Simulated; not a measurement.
# YCuS2: how the settings move a single-point run

How sensitive is a single-point run of YCuS2 to its settings? A reference run comes first, then five runs with altered input. The cell is built on a prototype (ordering on rocksalt) and needn't be the phase found in nature.

Program: an electronic-structure code. Level of theory: reference: DFT, PBE, plane waves, PAW. These are calculated values, not measurements.

1 further run of the same task is left out (it didn't finish).

**1. The structure to begin with**

It takes space group P4/mmm (No. 123, tetragonal). The conventional cell has a = 3.830 Å, b = 3.830 Å, c = 5.310 Å, α = 90.00°, β = 90.00°, γ = 90.00°. Cu (site symmetry 4/mmm) has 6 S at 2.65 to 2.71 Å as nearest neighbours. S (site symmetry 4/mmm) is surrounded by 2 Cu at 2.65 Å and 4 Y at 2.71 Å. Around Y (site symmetry 4/mmm) lie 6 S at 2.65 to 2.71 Å. Around S (site symmetry 4/mmm) lie 2 Y at 2.65 Å and 4 Cu at 2.71 Å.

As a file:

```
CELL_PARAMETERS angstrom
3.82999 0.00000 0.00000
0.00000 3.82999 0.00000
0.00000 0.00000 5.30977
ATOMIC_POSITIONS crystal
Cu 0.00000 0.00000 0.00000
S 0.00000 0.00000 0.50000
Y 0.50000 0.50000 0.50000
S 0.50000 0.50000 0.00000
```

**2. Baseline**

The input, input.yaml:

```yaml
crystal:
  lattice:
    - [3.8299880174, 0.0, 0.0]
    - [0.0, 3.8299880174, 0.0]
    - [0.0, 0.0, 5.3097730361]
  atoms:
    - { symbol: Cu, position: [0.0, 0.0, 0.0] }
    - { symbol: S, position: [0.0, 0.0, 0.5] }
    - { symbol: "Y", position: [0.5, 0.5, 0.5] }
    - { symbol: S, position: [0.5, 0.5, 0.0] }
kpoints:
  mp_grid: { grid: [4, 4, 4] }
hamiltonian:
  xc: pbe
scf:
  occupations: { method: fermi_dirac, width: 0.02 }
  n_extra_bands: 5
output:
  forces: true
  stress: true
  eigenvalues: true
  write_density: true
  write_potential: true
  elf: true
  volumetric_format: npy
```

Started as:

```console
> dft run input.yaml --threads 4 --pin off --max-ram 3686MiB --backend cpu --events-out ev --progress --plain --runs-dir out
```

What it wrote, cut to the lines that bear on the results:

```text
Warning: RAYON_NUM_THREADS=4 ignored (pool sized by the plan → 4); use --threads N
scf.n_extra_bands = 5 over 21 filled bands (N_el = 42.0): the run solves 26 bands
[...]
Pseudopotentials: kind: paw
Pseudopotential: Cu, paw, valence charge 19, recommended cutoff 420 eV (normal), Cu.paw
Pseudopotential: S, paw, valence charge 6, recommended cutoff 420 eV (normal), S.paw
Pseudopotential: Y, paw, valence charge 11, recommended cutoff 420 eV (normal), Y.paw
Functional definition: PBE
[...]
Crystal: 4 atoms, lattice volume = 77.888 Å³
Basis set: ecut = 420 eV, 1505 PW (Γ), exchange–correlation on 54×54×72 points (8 copies of the dense FFT grid, shifted against one another)
Bands: 26, of which v1, the nominal top of the filled ones, is band 21 counted from 1 (20 counted from 0)
Symmetry: 16 space group operations
Space group: P4/mmm (ITA 123), of the structure as read, at distance tolerance 4.3e-5 Å
k-points: 18 of 64
[...]
SCF iter   1: F=—  HF=-12282.712188 eV  |F-HF|=—  |Δ(HF+E_count)|=         —  Δρ=2.00e-3  dr2=2.77e-3  ethr=1.77e-3  ⟨swp⟩=6.1  Hψ=1948  notcnv=0
[...]
SCF iter   7: F=-12282.712611 eV  HF=-12282.712611 eV  |F-HF|=9.76e-9  |Δ(HF+E_count)|=   2.09e-7  Δρ=6.44e-6  dr2=3.62e-8  ethr=2.38e-10  ⟨swp⟩=9.2  Hψ=3177  notcnv=0
[...]
SCF converged after 7 iterations
Free energy (F): -12282.712611 eV
[...]
E sigma→0 (E₀):  -12282.711177 eV
Entropy (-TS):   -0.002868 eV (-0.717 meV/atom)
Fermi energy:    10.221531 eV
[...]
--- Forces (eV/Å), atoms counted from 1 ---
  atom   1  Cu     0.00000000     0.00000000     0.00000000
  atom   2  S     -0.00000000     0.00000000     0.00000000
  atom   3  Y      0.00000000     0.00000000     0.00000000
  atom   4  S     -0.00000000    -0.00000000     0.00000000
[...]
--- Stress (GPa, compression-positive) ---
        0.186644       0.000000       0.000000
        0.000000       0.186644       0.000000
        0.000000       0.000000       0.823812
  P = ⅓ Tr σ = 0.3990 GPa (3.990 kbar)
--- Band table (eV; the first three rows and the last of 18) ---
  k-point 0: bands = ["-101.3968", "-58.8587", "-58.7846", "-58.7846", "-32.9160", "-12.9429", "-12.9231", "-12.9231", "-3.9025", "-2.6278", "5.3581", "7.0472", "7.0472", "7.9974", "8.2644", "8.2644", "8.3150", "8.3388", "8.4110", "8.4110", "8.4466", "9.4283", "10.7315", "11.9199", [...]
[...]
```

Run time: 1.8 s. Hardware: 4 threads of Arm Neoverse N1, shared host; peak memory 0.39 GiB.

**3. Changing settings: pseudopotentials.kind nc**

Edit input.yaml of step 2 so:

```diff
@@ -14,2 +14,3 @@
   xc: pbe
+  pseudopotentials: { kind: nc }
 scf:
@@ -21,5 +22 @@
   eigenvalues: true
-  write_density: true
-  write_potential: true
-  elf: true
-  volumetric_format: npy
```

Started as:

```console
> dft run input.yaml --threads 4 --pin off --max-ram 3686MiB --backend cpu --events-out ev --progress --plain --runs-dir out
```

What it wrote, cut to the lines that bear on the results:

```text
Warning: RAYON_NUM_THREADS=4 ignored (pool sized by the plan → 4); use --threads N
scf.n_extra_bands = 5 over 21 filled bands (N_el = 42.0): the run solves 26 bands
[...]
Pseudopotentials: kind: nc
Pseudopotential: Cu, nc, valence charge 19, recommended cutoff 1251.723767 eV (normal), Cu.nc.paw
Pseudopotential: S, nc, valence charge 6, recommended cutoff 770 eV (normal), S.nc.paw (PseudoDojo's, or run here from an input of PseudoDojo's: the run reads no file of this project's for it)
Pseudopotential: Y, nc, valence charge 11, recommended cutoff 979.609905 eV (normal), Y.nc.paw
[... 1 set-up line as earlier in the session ...]
[...]
Crystal: 4 atoms, lattice volume = 77.888 Å³
Basis set: ecut = 1251.723767 eV, 7815 PW (Γ), exchange–correlation on 90×90×128 points (8 copies of the dense FFT grid, shifted against one another)
Bands: 26, of which v1, the nominal top of the filled ones, is band 21 counted from 1 (20 counted from 0)
[...]
SCF iter   1: F=—  HF=-6878.761632 eV  |F-HF|=—  |Δ(HF+E_count)|=         —  Δρ=1.22e-1  dr2=1.80e1  ethr=3.10e-3  ⟨swp⟩=7.4  Hψ=2333  notcnv=0
[...]
SCF iter  12: F=-6877.161933 eV  HF=-6877.161933 eV  |F-HF|=1.16e-9  |Δ(HF+E_count)|=   4.94e-9  Δρ=3.00e-6  dr2=3.90e-9  ethr=8.61e-11  ⟨swp⟩=3.1  Hψ=1932  notcnv=0
[...]
SCF converged after 12 iterations
Free energy (F): -6877.161933 eV
[...]
E sigma→0 (E₀):  -6877.160513 eV
Entropy (-TS):   -0.002839 eV (-0.710 meV/atom)
Fermi energy:    10.390000 eV
[...]
--- Forces (eV/Å), atoms counted from 1 ---
  atom   1  Cu     0.00000000     0.00000000     0.00000000
  atom   2  S     -0.00000000    -0.00000000     0.00000000
  atom   3  Y      0.00000000     0.00000000     0.00000000
  atom   4  S      0.00000000     0.00000000     0.00000000
[...]
--- Stress (GPa, compression-positive) ---
        0.187764       0.000000       0.000000
        0.000000       0.187764       0.000000
        0.000000       0.000000       0.825080
  P = ⅓ Tr σ = 0.4002 GPa (4.002 kbar)
--- Band table (eV; the first three rows and the last of 18) ---
[... band rows left out ...]
[...]
```

It took 6.2 s on 4 threads of Arm Neoverse N1, shared host; peak memory 0.61 GiB.

After a change of potentials the difference of the totals has no physical meaning; pressure, gap, moments and forces, where computed, barely move. The two sets of potentials agree on what can be compared.

**4. Changing settings: symmetry.detect false**

Edit input.yaml of step 2 so:

```diff
@@ -10,2 +10,3 @@
     - { symbol: S, position: [0.5, 0.5, 0.0] }
+  symmetry: { detect: false }
 kpoints:
@@ -21,5 +22 @@
   eigenvalues: true
-  write_density: true
-  write_potential: true
-  elf: true
-  volumetric_format: npy
```

Started as:

```console
> dft run input.yaml --threads 4 --pin off --max-ram 3686MiB --backend cpu --events-out ev --progress --plain --runs-dir out
```

What it wrote, cut to the lines that bear on the results:

```text
Warning: RAYON_NUM_THREADS=4 ignored (pool sized by the plan → 4); use --threads N
scf.n_extra_bands = 5 over 21 filled bands (N_el = 42.0): the run solves 26 bands
[...]
[... 5 set-up lines as earlier in the session ...]
[...]
Crystal: 4 atoms, lattice volume = 77.888 Å³
Basis set: ecut = 420 eV, 1505 PW (Γ), exchange–correlation on 54×54×72 points (8 copies of the dense FFT grid, shifted against one another)
Bands: 26, of which v1, the nominal top of the filled ones, is band 21 counted from 1 (20 counted from 0)
Symmetry: 1 space group operations
k-points: 36 of 64 (time reversal used)
[...]
SCF iter   1: F=—  HF=-12282.712053 eV  |F-HF|=—  |Δ(HF+E_count)|=         —  Δρ=2.01e-3  dr2=2.79e-3  ethr=1.77e-3  ⟨swp⟩=6.1  Hψ=3904  notcnv=0
[...]
SCF iter   7: F=-12282.712611 eV  HF=-12282.712611 eV  |F-HF|=9.28e-9  |Δ(HF+E_count)|=   2.04e-7  Δρ=6.18e-6  dr2=3.40e-8  ethr=2.38e-10  ⟨swp⟩=6.5  Hψ=4177  notcnv=0
[...]
SCF converged after 7 iterations
Free energy (F): -12282.712611 eV
[...]
E sigma→0 (E₀):  -12282.711177 eV
Entropy (-TS):   -0.002868 eV (-0.717 meV/atom)
Fermi energy:    10.221528 eV
[...]
--- Forces (eV/Å), atoms counted from 1 ---
  atom   1  Cu    -0.00000001     0.00000002    -0.00000006
  atom   2  S      0.00000002     0.00000004     0.00000001
  atom   3  Y     -0.00000009    -0.00000006     0.00000030
  atom   4  S      0.00000001    -0.00000002    -0.00000012
[...]
--- Stress (GPa, compression-positive) ---
        0.186663       0.000003       0.000000
        0.000003       0.186663       0.000000
        0.000000       0.000000       0.823807
  P = ⅓ Tr σ = 0.3990 GPa (3.990 kbar)
--- Band table (eV; the first three rows and the last of 36) ---
[... band rows left out ...]
[...]
```

Wall time 3.1 s (4 threads of Arm Neoverse N1, shared host); peak memory 0.37 GiB.

Energy and cycle count are those of the reference, so the change (use of symmetry) left the result and the number of cycles as they were.

**5. Variant: occupations.method cold, occupations.width 0.05**

Edit input.yaml of step 2 so:

```diff
@@ -15,3 +15,3 @@
 scf:
-  occupations: { method: fermi_dirac, width: 0.02 }
+  occupations: { method: cold, width: 0.05 }
   n_extra_bands: 5
@@ -21,5 +21 @@
   eigenvalues: true
-  write_density: true
-  write_potential: true
-  elf: true
-  volumetric_format: npy
```

Started as:

```console
> dft run input.yaml --threads 4 --pin off --max-ram 3686MiB --backend cpu --events-out ev --progress --plain --runs-dir out
```

What it wrote, cut to the lines that bear on the results:

```text
Warning: RAYON_NUM_THREADS=4 ignored (pool sized by the plan → 4); use --threads N
scf.n_extra_bands = 5 over 21 filled bands (N_el = 42.0): the run solves 26 bands
[...]
[... 5 set-up lines as earlier in the session ...]
[...]
Crystal: 4 atoms, lattice volume = 77.888 Å³
Basis set: ecut = 420 eV, 1505 PW (Γ), exchange–correlation on 54×54×72 points (8 copies of the dense FFT grid, shifted against one another)
Bands: 26, of which v1, the nominal top of the filled ones, is band 21 counted from 1 (20 counted from 0)
[... 2 set-up lines as earlier in the session ...]
[...]
Free energy (F): -12282.710632 eV
[...]
E sigma→0 (E₀):  -12282.710450 eV
Entropy (-TS):   -0.000547 eV (-0.137 meV/atom)
Fermi energy:    10.219408 eV
Step filling:    the computed levels leave a gap of 0.0218 eV = 0.4 smearing widths at the electron count; against every level under it full and every level over it empty, smearing changes F+E_penalty+E_count by +0.121 meV and its σ→0 estimate by +0.303 meV
[...]
--- Forces (eV/Å), atoms counted from 1 ---
  atom   1  Cu     0.00000000    -0.00000000     0.00000000
  atom   2  S      0.00000000     0.00000000     0.00000000
  atom   3  Y      0.00000000     0.00000000     0.00000000
  atom   4  S      0.00000000     0.00000000     0.00000000
[...]
--- Stress (GPa, compression-positive) ---
        0.238827       0.000000       0.000000
        0.000000       0.238827       0.000000
        0.000000       0.000000       0.703492
  P = ⅓ Tr σ = 0.3937 GPa (3.937 kbar)
--- Band table (eV; the first three rows and the last of 18) ---
[... band rows left out ...]
[...]
```

It took 1.4 s on 4 threads of Arm Neoverse N1, shared host; peak memory 0.38 GiB.

Changing the smearing hardly moves the energy: +0.2 meV/atom.

**6. Changing settings: dr2_threshold 1.0e-12**

Edit input.yaml of step 2 so:

```diff
@@ -17,2 +17,4 @@
   n_extra_bands: 5
+  convergence: { dr2_threshold: 1.0e-12 }
+  max_iter: 84
 output:
@@ -21,5 +23 @@
   eigenvalues: true
-  write_density: true
-  write_potential: true
-  elf: true
-  volumetric_format: npy
```

Started as:

```console
> dft run input.yaml --threads 4 --pin off --max-ram 3686MiB --backend cpu --events-out ev --progress --plain --runs-dir out
```

What it wrote, cut to the lines that bear on the results:

```text
Warning: RAYON_NUM_THREADS=4 ignored (pool sized by the plan → 4); use --threads N
scf.n_extra_bands = 5 over 21 filled bands (N_el = 42.0): the run solves 26 bands
[...]
[... 5 set-up lines as earlier in the session ...]
[...]
Crystal: 4 atoms, lattice volume = 77.888 Å³
Basis set: ecut = 420 eV, 1505 PW (Γ), exchange–correlation on 54×54×72 points (8 copies of the dense FFT grid, shifted against one another)
Bands: 26, of which v1, the nominal top of the filled ones, is band 21 counted from 1 (20 counted from 0)
[... 2 set-up lines as earlier in the session ...]
k-points: 18 of 64
[...]
SCF iter   1: F=—  HF=-12282.712188 eV  |F-HF|=—  |Δ(HF+E_count)|=         —  Δρ=2.00e-3  dr2=2.77e-3  ethr=1.77e-3  ⟨swp⟩=6.1  Hψ=1948  notcnv=0
[...]
SCF iter  12: F=-12282.712611 eV  HF=-12282.712611 eV  |F-HF|=1.82e-12  |Δ(HF+E_count)|=  3.64e-12  Δρ=1.17e-8  dr2=8.36e-14  ethr=1.00e-12  ⟨swp⟩=4.2  Hψ=1555  notcnv=0
[...]
SCF converged after 12 iterations
Free energy (F): -12282.712611 eV
[...]
E sigma→0 (E₀):  -12282.711177 eV
Entropy (-TS):   -0.002868 eV (-0.717 meV/atom)
Fermi energy:    10.221459 eV
[...]
--- Forces (eV/Å), atoms counted from 1 ---
  atom   1  Cu     0.00000000     0.00000000     0.00000000
  atom   2  S      0.00000000     0.00000000     0.00000000
  atom   3  Y      0.00000000    -0.00000000     0.00000000
  atom   4  S      0.00000000     0.00000000     0.00000000
[...]
--- Stress (GPa, compression-positive) ---
        0.186955       0.000000       0.000000
        0.000000       0.186955       0.000000
        0.000000       0.000000       0.824342
  P = ⅓ Tr σ = 0.3994 GPa (3.994 kbar)
--- Band table (eV; the first three rows and the last of 18) ---
[... band rows left out ...]
[...]
```

Wall time 1.8 s (4 threads of Arm Neoverse N1, shared host); peak memory 0.38 GiB.

With the changed convergence setting the energy agrees within 0.5 meV/atom.

**7. Changing settings: mp_grid.grid [5, 5, 5]**

Edit input.yaml of step 2 so:

```diff
@@ -11,3 +11,3 @@
 kpoints:
-  mp_grid: { grid: [4, 4, 4] }
+  mp_grid: { grid: [5, 5, 5] }
 hamiltonian:
@@ -21,5 +21 @@
   eigenvalues: true
-  write_density: true
-  write_potential: true
-  elf: true
-  volumetric_format: npy
```

Started as:

```console
> dft run input.yaml --threads 4 --pin off --max-ram 3686MiB --backend cpu --events-out ev --progress --plain --runs-dir out
```

What it wrote, cut to the lines that bear on the results:

```text
Warning: RAYON_NUM_THREADS=4 ignored (pool sized by the plan → 4); use --threads N
scf.n_extra_bands = 5 over 21 filled bands (N_el = 42.0): the run solves 26 bands
[...]
[... 5 set-up lines as earlier in the session ...]
[...]
Crystal: 4 atoms, lattice volume = 77.888 Å³
Basis set: ecut = 420 eV, 1505 PW (Γ), exchange–correlation on 54×54×72 points (8 copies of the dense FFT grid, shifted against one another)
Bands: 26, of which v1, the nominal top of the filled ones, is band 21 counted from 1 (20 counted from 0)
[... 2 set-up lines as earlier in the session ...]
k-points: 18 of 125
[...]
SCF iter   1: F=—  HF=-12282.689022 eV  |F-HF|=—  |Δ(HF+E_count)|=         —  Δρ=3.87e-3  dr2=1.00e-2  ethr=1.77e-3  ⟨swp⟩=6.1  Hψ=1985  notcnv=0
[...]
SCF iter   8: F=-12282.687984 eV  HF=-12282.687984 eV  |F-HF|=2.32e-9  |Δ(HF+E_count)|=   2.28e-8  Δρ=2.40e-6  dr2=5.22e-9  ethr=2.38e-10  ⟨swp⟩=4.1  Hψ=1542  notcnv=0
[...]
SCF converged after 8 iterations
Free energy (F): -12282.687984 eV
[...]
E sigma→0 (E₀):  -12282.687081 eV
Entropy (-TS):   -0.001806 eV (-0.452 meV/atom)
Fermi energy:    10.176672 eV
[...]
--- Forces (eV/Å), atoms counted from 1 ---
  atom   1  Cu    -0.00000000     0.00000000     0.00000000
  atom   2  S     -0.00000000     0.00000000     0.00000000
  atom   3  Y      0.00000000     0.00000000     0.00000000
  atom   4  S      0.00000000     0.00000000     0.00000000
[...]
--- Stress (GPa, compression-positive) ---
        0.393585       0.000000       0.000000
        0.000000       0.393585       0.000000
        0.000000       0.000000       1.017733
  P = ⅓ Tr σ = 0.6016 GPa (6.016 kbar)
--- Band table (eV; the first three rows and the last of 18) ---
[... band rows left out ...]
[...]
```

Run time: 1.5 s. Hardware: 4 threads of Arm Neoverse N1, shared host; peak memory 0.38 GiB.

Changing the k-point mesh moves the energy by +6.2 meV/atom. The energy is not variational in the mesh, so the sign tells nothing.

**8. Comparison**

| run | ending | energy change | pressure (GPa) | gap (eV) | force (eV/Å) | cycles | time |
| --- | --- | --- | --- | --- | --- | --- | --- |
| reference | converged | 0 | 0.4 | 0.00 | 0.00 | 7 | 1.8 s |
| 1: pseudopotentials.kind nc | converged | not comparable | 0.4 | 0.00 | 0.00 | 12 | 6.2 s |
| 2: symmetry.detect false | converged | 0.0 meV/atom | 0.4 | 0.00 | 0.00 | 7 | 3.1 s |
| 3: occupations.method cold, occupations.width 0.05 | converged | +0.2 meV/atom (σ→0) | 0.4 | 0.00 | 0.00 | 7 | 1.4 s |
| 4: dr2_threshold 1.0e-12 | converged | 0.0 meV/atom | 0.4 | 0.00 | 0.00 | 12 | 1.8 s |
| 5: mp_grid.grid [5, 5, 5] | converged | +6.2 meV/atom | 0.6 | 0.00 | 0.00 | 8 | 1.5 s |

Times don't compare one to one where runs were asked for different outputs or read a saved state (see the inputs); cycles may leave out searches for a lower state.

Residual by cycle in the longest SCF loop of each run; runs are numbered as in the table. The quantity is the density residual dr2, in eV.

```
cycle  reference    run 1    run 2    run 3    run 4    run 5
    1    0.00277       18  0.00279  0.00252  0.00277     0.01
    2     5.9e-4     6.04   5.9e-4   7.1e-4   5.9e-4  0.00344
    3     2.0e-4    0.738   2.2e-4   1.4e-4   2.0e-4  0.00218
    4     2.1e-4    0.304   2.0e-4   3.5e-5   2.1e-4   2.1e-4
    5     4.5e-5    0.044   4.4e-5   1.3e-5   4.5e-5   7.7e-6
    6     1.5e-6   0.0119   1.5e-6   1.0e-6   1.5e-6   6.5e-7
    7     3.6e-8  0.00535   3.4e-8   9.2e-8   3.7e-8   2.3e-7
    8          -  0.00108        -        -   1.4e-9   5.2e-9
    9          -   1.2e-4        -        -  5.6e-10        -
   10          -   5.9e-7        -        -  6.6e-12        -
   11          -   3.6e-8        -        -  2.6e-12        -
   12          -   3.9e-9        -        -  8.4e-14        -
```

The pressure spans 0.4 to 0.6 GPa over the reference and the converged variants. Of the variants the dearest is «pseudopotentials.kind nc» (6.2 s), the cheapest «occupations.method cold, occupations.width 0.05» (1.4 s), on a shared host.
